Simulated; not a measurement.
The calculation used DFT PBE, scalar-relativistic, plane waves, PAW. All cells share a 420 eV cutoff and Γ-centred k meshes spaced about 0.3 Å⁻¹ or finer (0.25 for metals, 2π included). No spin polarisation.

This relaxed AlGeSbH2 cell comes from a structure search over trial cells.

```cif
data_structure
_symmetry_space_group_name_H-M 'Cmcm'
_symmetry_Int_Tables_number 63
_cell_length_a 4.5851
_cell_length_b 13.8178
_cell_length_c 5.6712
_cell_angle_alpha 90.000
_cell_angle_beta 90.000
_cell_angle_gamma 90.000
_cell_volume 359.30
loop_
_atom_site_label
_atom_site_type_symbol
_atom_site_symmetry_multiplicity
_atom_site_Wyckoff_symbol
_atom_site_fract_x
_atom_site_fract_y
_atom_site_fract_z
_atom_site_occupancy
Al1 Al 4 c 0.50000 0.99732 0.25000 1
Ge1 Ge 4 c 0.50000 0.80886 0.25000 1
Sb1 Sb 4 c 0.00000 0.70100 0.25000 1
H1 H 8 e 0.25419 0.00000 0.00000 1
```

**Question.** Is this structure dynamically stable?

**Answer.** As far as tested, yes. The phonons on a 2×2×1 q mesh of the computed 10-atom cell show no imaginary mode. (Phonon run: 8×8×6 k mesh, Gaussian smearing of 0.10 eV.) After random moves of the atoms it relaxes back. The optical modes at Γ run from 49 to 1390 cm⁻¹. Al has 4 H at 1.81 Å, 1 Ge at 2.60 Å and 1 Sb at 2.81 Å; around Ge lie 1 Al at 2.60 Å, 4 Sb at 2.73–2.84 Å and 4 H at 3.20 Å; Sb is surrounded by 4 Ge at 2.73–2.84 Å, 1 Al at 2.81 Å and 4 H at 3.32 Å; H has 2 Al at 1.81 Å, 2 H at 2.25–2.33 Å, 2 H at 2.84 Å, 2 Ge at 3.20 Å and 2 Sb at 3.32 Å. The phonon run warned that its eigensolver hadn't fully converged.

Spin–orbit coupling, which can matter for Sb, is left out. Phonons of metals hang on the k mesh and the smearing.

Wall-clock times, where recorded: PBE cell relaxation (10 atoms), 2.8 min on one thread; PBE phonon run, 29 min on 3 threads. They ran on Arm Neoverse V1. Launch command of the longer: `dft run input.yaml --threads 3 --pin off --max-ram 7680MiB --backend cpu --events-out ev --progress --plain --runs-dir out`. Each time covers all that its run computed. The hosts were shared, and the program was a development build.
